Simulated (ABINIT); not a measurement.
Si2W, 3 atoms in the cell. It takes space group Fm-3m (No. 225, cubic). Conventional cell: a = 5.890 Å, b = 5.890 Å, c = 5.890 Å, α = 90.00°, β = 90.00°, γ = 90.00°. Si (site symmetry -43m) is surrounded by 4 W at 2.55 Å. W (site symmetry m-3m) has 8 Si at 2.55 Å as nearest neighbours. The cell was built by a generator and needn't be a form met in nature. The cell isn't the ideal one: cell taken from the last step of an earlier PBE relaxation by this program, which needn't have reached its minimum.

```yaml
Program: ABINIT 10.8.3 (patched build)
Task: real-space fields
Functional: PBE
Potentials_or_basis: JTH PAW PBE v2.0
Cutoff: 408 eV
k_mesh: 8 × 8 × 8
Occupations: fermi-dirac, width 0.05 eV
Spin: no spin polarisation
Fine-grid_cutoff: 816.342 eV
Exchange_and_correlation_inside_the_PAW_spheres: full angular mesh (pawxcdev 0, this build's default; the released program takes 1)
```

Potentials or basis: JTH PAW PBE v2.0.

The run is started by

```console
$ abinit run.abi > log 2>&1
```

Hardware: 1 thread of Arm Neoverse V2 (shared host).

Task: How long does it take, and how much memory?

Result: Run time: 30 s on 1 thread of Arm Neoverse V2 (shared host), peak memory 0.12 GiB. Counts: scf iterations 23, k points 29, bands 15, plane waves 970.
